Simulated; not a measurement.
# KLuS2 (NaFeO2 type): zero-pressure volume and bulk modulus with LDA

One table from this session's results is given with a row withheld; the runs are named, their logs left out.

Computed with an electronic-structure code (DFT LDA, scalar-relativistic, plane waves, PAW, unless a step's input says otherwise).

2 further runs of the same task are left out: 1 that didn't finish, 1 set aside as unsound or not needed.

## The structure to begin with

It takes space group R-3m (No. 166, trigonal). Conventional cell: a = 3.950 Å, b = 3.950 Å, c = 21.856 Å, α = 90.00°, β = 90.00°, γ = 120.00°. K (site symmetry -3m) is surrounded by 6 S at 3.16 Å. Lu (site symmetry -3m) has 6 S at 2.71 Å as nearest neighbours. S (site symmetry 3m) is surrounded by 3 Lu at 2.71 Å and 3 K at 3.16 Å.

Coordinates:

```cif
data_structure
_symmetry_space_group_name_H-M 'R-3m:H'
_symmetry_Int_Tables_number 166
_cell_length_a 3.9504
_cell_length_b 3.9504
_cell_length_c 21.8555
_cell_angle_alpha 90.000
_cell_angle_beta 90.000
_cell_angle_gamma 120.000
_cell_volume 295.38
loop_
_atom_site_label
_atom_site_type_symbol
_atom_site_symmetry_multiplicity
_atom_site_Wyckoff_symbol
_atom_site_fract_x
_atom_site_fract_y
_atom_site_fract_z
_atom_site_occupancy
K1 K 3 b 0.66667 0.33333 0.83333 1
Lu1 Lu 3 a 0.00000 0.00000 0.00000 1
S1 S 6 c 0.33333 0.66667 0.93315 1
```

At PBE, an earlier run found 0.93 GPa for this cell of 24.615 Å³/atom (8×8×8 mesh), gap on the mesh 2.30 eV.

Set-up of the first run:

Input file input.yaml:

```yaml
crystal:
  lattice:
    - [1.9752001176, 1.1403823196, 7.285174276]
    - [-1.9752001176, 1.1403823196, 7.285174276]
    - [0.0, -2.2807646392, 7.285174276]
  atoms:
    - { symbol: K, position: [0.5, 0.5, 0.5] }
    - { symbol: Lu, position: [0.0, 0.0, 0.0] }
    - { symbol: S, position: [0.2664824156, 0.2664824156, 0.2664824156] }
    - { symbol: S, position: [0.7335175844, 0.7335175844, 0.7335175844] }
basis:
  ecutwfc: 420
  ecutrho_ratio: 4
kpoints:
  mp_grid: { grid: [8, 8, 8] }
hamiltonian:
  xc: lda
scf:
  occupations: { method: gaussian, width: 0.05 }
output:
  forces: true
  stress: true
  eigenvalues: true
relax:
  f_tol: 0.02
  max_steps: 40
  cell: { stress_tol: 0.2, fix: [volume] }
```

Started as:

```console
dft run input.yaml --threads 4 --pin off --max-ram 6144MiB --backend cpu --events-out ev --progress --plain --runs-dir out
```

Steps of the session up to this table: At the given cell; Stepping to 24.082 Å³/atom; Stepping to 22.961 Å³/atom; Stepping to 22.976 Å³/atom; Volume × 0.98 of the new zero; Volume × 1.02 of the new zero; Volume × 0.96 of the new zero; Volume × 1.04 of the new zero.

One of the session's tables, all rows but one given; the rest of the session is left out.

It belongs to the step «Energy and pressure against volume». 

```
volume (Å³/atom)  energy (meV/atom)  pressure (GPa)
          22.057               6.59            2.43
          22.516               1.54            1.14
          22.976               0.00           -0.05
          23.435                  ?               ?
          23.895               5.99           -1.99
```

Estimate the missing values for volume (Å³/atom) = 23.435.

Worked estimate for «energy (meV/atom)». A straight line through the neighbours (22.976, 0.00) and (23.895, 5.99) gives 0.00 + (5.99 − 0.00) × (23.435 − 22.976) / (23.895 − 22.976) = 2.99; a parabola fitted to 3 rows on both sides gives 1.48.

The run gave: energy (meV/atom): 1.60; pressure (GPa): -1.06. In «energy (meV/atom)» the line misses by +1.39 and the parabola by -0.12.

Wall time of the runs with 4 atoms in the input, where recorded: LDA fixed-volume relaxation (8 runs), 9.3 to 14 s each; PBE fixed-volume relaxation, 13 s. They ran on 4 threads of Arm Neoverse V1. The times give a sense of scale, and aren't a controlled comparison. The hosts were shared with other jobs. The program was a development build.
